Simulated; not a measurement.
Two states of NiAgF₆

```yaml
crystal:
  lattice:
    - [5.10835, 0.07825, 0.01229]
    - [-2.48641, 4.31708, -0.01001]
    - [-0.03372, -2.90829, 4.89558]
  atoms:
    - { symbol: F, position: [0.19453, 0.87407, 0.76604] }
    - { symbol: F, position: [0.80907, 0.03680, 0.71558] }
    - { symbol: F, position: [0.64351, 0.53721, 0.77884] }
    - { symbol: F, position: [0.76182, 0.09459, 0.24380] }
    - { symbol: F, position: [0.15744, 0.89587, 0.24782] }
    - { symbol: F, position: [0.37899, 0.43704, 0.23049] }
    - { symbol: Ag, position: [0.02489, 0.03787, 0.01653] }
    - { symbol: Ni, position: [0.51527, 0.00051, 0.48885] }
```

Method: PBE, with U_eff = 2.49 eV on Ni d (atomic projectors); PAW, plane waves to 420 eV, 4×5×4 Γ-centred mesh, fermi-dirac occupations (width 0.0249 eV), atoms fixed.

State A: Ni8 up (collinear spin). State B: no moments (no spin polarisation).

**Question.** Compare the two self-consistent states.

**Answer.** State A is lower by 123.8 meV an atom at zero smearing; in free energy at this smearing B lies +123.1 meV an atom from A.

```tsv
state	free energy (meV/atom)	largest moment in a small sphere (μB)	net moment (μB/cell)	gap on mesh (eV)	pressure (GPa)	largest force (eV/Å)
A	0.0	1.51	1.00	0.30	12.6	7.91
B	123.1	0.00	0.00	metal	11.1	7.72
```

Origin: a cell with some sites substituted, so it need not be a known compound. Caveats: an odd or shifted mesh can miss the band edges, so this level's true gap may be smaller; atoms or cell far from equilibrium; gaps of Fe, Co and Ni magnets come out low on these datasets; odd electron count without spin polarisation, so a magnetic state may lie lower; the k mesh is coarse if the cell is a metal.

Of two timed runs behind this (inputs of 8 atoms), the shorter needed 36 s of wall time and the longer 80 s, on one thread (processor not recorded). The program was a development build.
